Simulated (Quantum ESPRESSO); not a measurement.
The system is TiSe.

```
Ti Se
1.0
     0.00000    3.10300    3.10300
     3.10300    0.00000    3.10300
     3.10300    3.10300    0.00000
Ti Se
1 1
Direct
  0.00000 0.00000 0.00000
  0.25000 0.25000 0.25000
```

The cell comes from a database or a generator and needn't be the stable form of this composition.

- Program: Quantum ESPRESSO 7.5
- Task: single point
- Functional: PBE
- Potentials or basis: SSSP 1.3 efficiency PBE
- Cutoff: 748 eV
- Density cutoff: 5987 eV
- k mesh: 8 × 8 × 8
- Occupations: fermi-dirac, width 0.05 eV
- Spin: no spin polarisation

On this cell: pressure -9.9 GPa; largest force zero by symmetry; band gap on the k mesh none (metal or under the smearing width).

The same run follows on a disturbed copy (atoms moved at random, drawn with an rms of 0.05 Å):

```
Ti Se
1.0
     0.00000    3.10300    3.10300
     3.10300    0.00000    3.10300
     3.10300    3.10300    0.00000
Ti Se
1 1
Direct
  0.00240 0.99970 0.00142
  0.24289 0.24226 0.26553
```

Q: What does the disturbed cell give?

A: The energy (extrapolated to zero smearing) moves by +2.8 meV/atom; pressure -9.8 GPa; largest force 0.196 eV/Å; band gap on the k mesh none (metal or under the smearing width).

Forces on the atoms (eV/Å):
```
Ti   0.075  0.057 -0.172
Se  -0.075 -0.057  0.172
```

Stress tensor (GPa, compression positive):
```
-9.81  0.50 -0.16
 0.50 -9.80 -0.21
-0.16 -0.21 -9.87
```

Run times: of two timed runs behind this (PBE single point; inputs of 2 atoms), the shorter took 37 s of wall time and the longer 3.7 min, on one thread of Arm Neoverse V1. Launch command: `OMP_NUM_THREADS=1 pw.x -in pw.in > pw.out`. The hosts were shared with other jobs, which can slow a run.
